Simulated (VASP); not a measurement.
In TlCl (CsCl type) the Tl atom of the primitive cell, with all its periodic images, is moved by 0.06 Å along [111].

```
Tl Cl
1.0
     3.90000    0.00000    0.00000
     0.00000    3.90000    0.00000
     0.00000    0.00000    3.90000
Tl Cl
1 1
Direct
  0.00888 0.00888 0.00888
  0.50000 0.50000 0.50000
```

These are results of VASP, HSE06, plane waves, standard recommended PAW potentials, not measurements.

Cutoff 341 eV; orbitals from an earlier step on the same cell; potentials Tl_d Cl; PREC = Accurate; HFSCREEN = 0.208; HFRCUT = 0; PRECFOCK = Normal; k-mesh 4×4×4 Γ-centred; Fermi–Dirac smearing of 0.05 eV; no spin polarisation; no spin–orbit coupling.

Problem. What force results?

Solution. The force on it along the displacement is 0.0002 eV/Å, a force constant of 0.00 eV/Å².

| atom | Fx (eV/Å) | Fy (eV/Å) | Fz (eV/Å) |
| --- | --- | --- | --- |
| Tl1 | 0.0001 | 0.0001 | 0.0001 |
| Cl2 | -0.0001 | -0.0001 | -0.0001 |

The k-mesh is modest, so these values aren't fully converged in k. Spin–orbit coupling is left out, which matters for 6p elements such as Tl, Pb and Bi. Potentials made with PBE were used with another functional.

Time and hardware: the VASP run behind this (2 atoms in its input) took 3.8 min of wall time on one MPI rank (processor not recorded). Launch command: `vasp_std`. The host was shared with other jobs, which can slow a run.
